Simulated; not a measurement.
**Two states of Mn4Sn4O11**

```
CELL_PARAMETERS angstrom
0.10966 -2.88861 4.49172
5.15446 -6.66930 -4.72466
3.35504 1.80440 4.69170
ATOMIC_POSITIONS crystal
Mn 0.44175 0.18676 0.07791
Mn 0.98206 0.66205 0.05820
Mn 0.01929 0.32352 0.95237
Mn 0.62778 0.81669 0.87654
Sn 0.76503 0.08630 0.45327
Sn 0.32329 0.56283 0.41886
Sn 0.75902 0.43607 0.56664
Sn 0.21842 0.92954 0.52982
O 0.75861 0.29532 0.74970
O 0.19996 0.74877 0.81720
O 0.37630 0.13224 0.75776
O 0.83903 0.62887 0.68606
O 0.29965 0.48424 0.69378
O 0.79822 0.98787 0.74040
O 0.72139 0.22426 0.24947
O 0.21836 0.73503 0.23228
O 0.21044 0.39169 0.21940
O 0.64200 0.87602 0.23621
O 0.74972 0.53069 0.24634
```

The numbers come from plane-wave PAW DFT: PBE, 420 eV, 4×2×4 (shifted by 0.5, 0.5, 0 steps) k points, gaussian occupations (width 0.0653 eV). Nothing was relaxed.

State A: Mn1 down, Mn2 up, Mn3 down, Mn4 up (collinear spin). State B: Mn1 up, Mn2 up, Mn3 up, Mn4 up (collinear spin).

Question: Compare the two self-consistent states.

Answer: State A is lower by 11.7 meV an atom at zero smearing.

```tsv
state	free energy (meV/atom)	largest moment in a small sphere (μB)	net moment (μB/cell)	gap on mesh (eV)	pressure (GPa)	largest force (eV/Å)
A	0.0	4.10	0.14	metal	5.4	4.63
B	11.5	4.12	19.14	metal	5.8	4.59
```

Origin: a cell with a point defect, so it need not be a known compound. Caveats: semilocal functionals often miss the gap of such magnets; the k mesh is coarse if the cell is a metal; atoms or cell far from equilibrium.

Of two timed runs behind this (inputs of 19 atoms), the shorter took 2.1 min of wall time and the longer 2.2 min, on 4 threads (processor not recorded). The program was a development build.
